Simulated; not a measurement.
Method: DFT PBE, scalar-relativistic, plane waves, PAW. Cutoff 420 eV, Γ-centred 8×8×6 mesh (9-atom cell), Gaussian smearing of 0.10 eV, no spin polarisation.

Formation energies are uncorrected and refer to the elements' standard structures at the same level.

Q: Give a relaxed trial structure of a monoclinic metal with formula Nb2MoS6, with a formation energy near −0.90 eV/atom and about 22 Å³ per atom, in a cell of 9 atoms. Its symmetry should be Cm (No. 8).

A: Nb2MoS6, space group Cm (No. 8). Around Nb lie 6 S at 2.40–2.59 Å, 1 Mo at 2.96 Å, 3 Nb at 3.35–3.37 Å and 1 Mo at 3.39 Å; Mo has 3 S at 2.37–2.38 Å, 3 S at 2.53–2.55 Å, 2 Nb at 2.96 Å and 2 Nb at 3.39 Å; S on a site of symmetry 1 is surrounded by 1 Mo at 2.37 Å and 2 Nb at 2.44–2.56 Å; S on a site of symmetry m is surrounded by 2 Nb at 2.49 Å and 1 Mo at 2.55 Å; 2 more sites not described.

```
CELL_PARAMETERS angstrom
2.92006 -5.02886 0.00000
2.92006 5.02886 0.00000
-2.10857 0.00000 6.76678
ATOMIC_POSITIONS crystal
Nb 0.69752 0.36412 0.00277
Nb 0.36412 0.69752 0.00277
Mo 0.94488 0.94488 0.99235
S 0.92608 0.59098 0.76402
S 0.59098 0.92608 0.76402
S 0.24972 0.24972 0.79837
S 0.39879 0.08000 0.21640
S 0.08000 0.39879 0.21640
S 0.74794 0.74794 0.24268
```

- Volume per atom: 22.1 Å³
- Density: 4.0 g/cm³
- Formation energy: −0.90 eV/atom
- Gap on the 8×8×6 mesh of the 9-atom cell: 0 eV (a metal)

The structure comes from a generated guess, relaxed at this level; another structure or a mixture of phases may lie lower. Other answers may fit too; this one was computed.

No dispersion correction is applied, so the spacing and binding between layers, chains or molecules are poorly described. The reference form of S is held partly by dispersion forces, which this level lacks. This cell was reached by moving the atoms of another relaxed cell at random and relaxing again, last within the group found; it had no such test of its own.

Wall-clock times with 9 atoms in the input, where recorded: PBE single point (3 runs), 8 to 37 s each; PBE cell relaxation, 2.7 min. They ran on 4 threads of Intel Xeon at 2.7 GHz. Launch command: `dft run input.yaml --threads 4 --pin off --max-ram 8192MiB --backend cpu --events-out ev --progress --plain --runs-dir out`. Each time covers all that its run computed. The hosts were shared, so the times are rough. The program was a development build.
